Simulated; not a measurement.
Al₃Sb₂P, ordered on the zincblende lattice with 6 atoms a cell, 6 atoms and 44 valence electrons in a cell of about 157 Å³, was run 7 times, each time on 4 threads of Arm Neoverse V2, with other jobs on the host. The times are single readings and vary with the host's load.

```json
{"run": "relaxation, PBE", "k mesh": "8×8×8", "irreducible k": "59", "cutoff (eV)": "420", "plane waves": "3097", "bands": "28", "SCF iterations": "48", "wall time": "37 s", "peak host memory (GiB)": "0.56"}
{"run": "relaxation, r2SCAN", "k mesh": "8×8×8", "irreducible k": "59", "cutoff (eV)": "500", "plane waves": "4025", "bands": "28", "SCF iterations": "33", "wall time": "52 s", "peak host memory (GiB)": "0.84"}
{"run": "bands, PBE", "k mesh": "8×8×8", "irreducible k": "59", "cutoff (eV)": "420", "plane waves": "3025", "bands": "27", "SCF iterations": "7", "wall time": "10 s", "peak host memory (GiB)": "0.54"}
{"run": "single point, r2SCAN", "k mesh": "8×8×8", "irreducible k": "59", "cutoff (eV)": "500", "plane waves": "4025", "bands": "27", "SCF iterations": "7", "wall time": "19 s", "peak host memory (GiB)": "0.92"}
{"run": "single point, HSE06", "k mesh": "6×6×6", "irreducible k": "30", "cutoff (eV)": "420", "plane waves": "3025", "bands": "27", "SCF iterations": "17", "wall time": "5.9 min", "peak host memory (GiB)": "4.6"}
{"run": "single point, PBE+SOC", "k mesh": "8×8×8", "irreducible k": "59", "cutoff (eV)": "420", "plane waves": "3025", "bands": "54", "SCF iterations": "8", "wall time": "43 s", "peak host memory (GiB)": "1.5"}
{"run": "single point, PBE0", "k mesh": "6×6×6", "irreducible k": "30", "cutoff (eV)": "420", "plane waves": "3025", "bands": "27", "SCF iterations": "18", "wall time": "5.9 min", "peak host memory (GiB)": "4.6"}
```

The slowest run (single point, PBE0) took about 30 times as long as the quickest (bands, PBE).

Only the levels marked +SOC include spin-orbit coupling.
